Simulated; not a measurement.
# LiBe: from a trial structure to a relaxed crystal

All numbers below come from DFT PBE, scalar-relativistic, plane waves, PAW. Cutoff 420 eV, Γ-centred k mesh, Gaussian smearing, no spin polarisation in the final step.

LiBe was placed on the sites of a reported CrP cell (Pnma, No. 62), with Li in place of Cr, Be in place of P, at a guessed volume.

```yaml
crystal:
  lattice:
    - [5.09082, 0.00000, 0.00000]
    - [0.00000, 2.96949, 0.00000]
    - [0.00000, 0.00000, 5.63539]
  atoms:
    - { symbol: Li, position: [0.00000, 0.75000, 0.16000] }
    - { symbol: Li, position: [0.00000, 0.25000, 0.84000] }
    - { symbol: Li, position: [0.50000, 0.25000, 0.66000] }
    - { symbol: Li, position: [0.50000, 0.75000, 0.34000] }
    - { symbol: Be, position: [0.80000, 0.75000, 0.63000] }
    - { symbol: Be, position: [0.20000, 0.25000, 0.37000] }
    - { symbol: Be, position: [0.70000, 0.25000, 0.13000] }
    - { symbol: Be, position: [0.30000, 0.75000, 0.87000] }
```

Cell and atoms relax at zero pressure; the relaxation can't lower the symmetry of the start. After a coarse first stage the cell is made exact in the group found at 0.06 Å.

Energies over the elements count from the elements' standard structures at the same level, with no empirical corrections.

Task: What does it relax into?

Result: It ends in Fd-3m (No. 227). The result has the NaTl (B32) structure. Conventional cell: a = 5.604 Å. Around Li lie 4 Be at 2.43 Å, 4 Li at 2.43 Å and 6 Be at 2.80 Å; Be is coordinated by 4 Li at 2.43 Å, 4 Be at 2.43 Å and 6 Li at 2.80 Å.

```
Li Be
1.0
     0.00000    2.80208    2.80208
     2.80208    0.00000    2.80208
     2.80208    2.80208    0.00000
Li Be
2 2
Direct
  0.50000 0.50000 0.50000
  0.75000 0.75000 0.75000
  0.00000 0.00000 0.00000
  0.25000 0.25000 0.25000
```

Task: What are its volume, energy, density and gap?

Result: The volume per atom is 11.00 Å³. The density is 1.20 g/cm³ and the energy over the elements is 0.22 eV/atom. The gap on the 16×16×16 mesh is 0 eV (a metal).

The final run used a 16×16×16 mesh on its 4-atom cell and 0.10 eV smearing. For metals, differences of a few meV/atom aren't resolved. A structure relaxed within its symmetry needn't be a true minimum. The steps took about 110 core-seconds in all.

Cost: 3 runs of about 1.8 core-minutes in all, on Arm Neoverse V1 (shared hosts).